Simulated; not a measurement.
# ThSb₂: energy above given cell and pressure against volume ratio

All results are calculated. Plane-wave density functional theory, PAW datasets, Gaussian smearing 0.05 eV: equation of state, the given zero-pressure cell scaled in volume with shape and atoms relaxed.

The cell before it is scaled or strained (space group P4/nmm, No. 129):
```
CELL_PARAMETERS angstrom
4.40450 0.00000 0.00000
0.00000 4.40450 0.00000
0.00000 0.00000 9.24060
ATOMIC_POSITIONS crystal
Th 0.50000 0.00000 0.27750
Th 0.00000 0.50000 0.72250
Sb 0.50000 0.00000 0.63260
Sb 0.00000 0.50000 0.36740
Sb 0.00000 0.00000 0.00000
Sb 0.50000 0.50000 0.00000
```

Settings of every row: functional r2SCAN; exact exchange fraction 0; fraction rule fixed; exchange screening 0 Å⁻¹; dispersion none; spin treatment none; moment partition spheres; spin axis none; wave cutoff 500 eV; k mesh 6x6x4.

Atom hubbard u: 0 on all atoms.

Limits: no spin-orbit coupling, which matters for these elements.

```csv
row,volume ratio,V (Å³/atom),energy above given cell (meV per atom),pressure (GPa)
1,0.96,28.682,?,?
2,0.98,29.28,2.88,1.59
3,1,29.878,0,-0.01
4,1.02,30.475,2.76,-1.45
5,1.04,31.073,10.62,-2.75
```

Question: what energy above given cell and pressure should row 1 give?

Worked fit of energy above given cell. Take u = (V_r/V)^(2/3) − 1 with V_r = 30.177 Å³ an atom, which is twice the finite (Eulerian) strain; such expansions in the strain, on which the Birch-Murnaghan equation of state is built, carry the rest volume and the bulk modulus. The shown rows have u = 0.02032, 0.00666, -0.00653, -0.01932. Least squares give energy above given cell = 0.714 − 210.92 × u + 15623.8 × u² meV per atom; a straight line predicts inner rows, each left out in turn, worse (root mean square 3.9 against 0.0053 meV per atom). All shown rows lie on it to the printed digit. Its lowest point lies at u = 0.0067, or V = 29.87 Å³ an atom, and the curvature there gives the bulk modulus with shape and atoms relaxed, B = (4/9)(1 + u)² E″(u)/V = 75.5 GPa. The withheld row has u = 0.03445, so the fit gives 0.714 − 210.92 × (0.03445) + 15623.8 × (0.03445)² = 11.99 meV per atom.

The calculation gave 12.05 meV per atom. The fit lies 0.06 meV per atom (0.5 % of the column's range) below it; its largest miss of a shown row is 0.00 meV per atom. This row lies beyond the range of the fit.

Worked fit of pressure. Take u = (V_r/V)^(2/3) − 1 with V_r = 30.177 Å³ an atom, which is twice the finite (Eulerian) strain; such expansions in the strain, on which the Birch-Murnaghan equation of state is built, carry the rest volume and the bulk modulus. The shown rows have u = 0.02032, 0.00666, -0.00653, -0.01932. Least squares give pressure = −0.75 + 109.19 × u + 293.2 × u² GPa; a straight line predicts inner rows, each left out in turn, worse (root mean square 0.073 against 0.00075 GPa). All shown rows lie on it to the printed digit. The pressure vanishes at u = 0.0067, or V = 29.87 Å³ an atom, and there the bulk modulus with shape and atoms relaxed is B = −V dP/dV = (2/3)(1 + u) dP/du = 75.9 GPa. The withheld row has u = 0.03445, so the fit gives −0.75 + 109.19 × (0.03445) + 293.2 × (0.03445)² = 3.36 GPa.

The calculation gave 3.36 GPa. The fit meets it to the printed digit. This row lies beyond the range of the fit.

Time and hardware: 5 of the runs behind this (r2SCAN fixed-volume relaxation; inputs of 6 atoms) needed 15 to 20 s of wall time each (median 17 s), on 8 threads of Arm Neoverse V2. Launch command: `dft run input.yaml --threads 8 --pin off --max-ram 12288MiB --backend cpu --events-out ev --progress --plain --runs-dir out`. The hosts were shared, and the program was a development build.
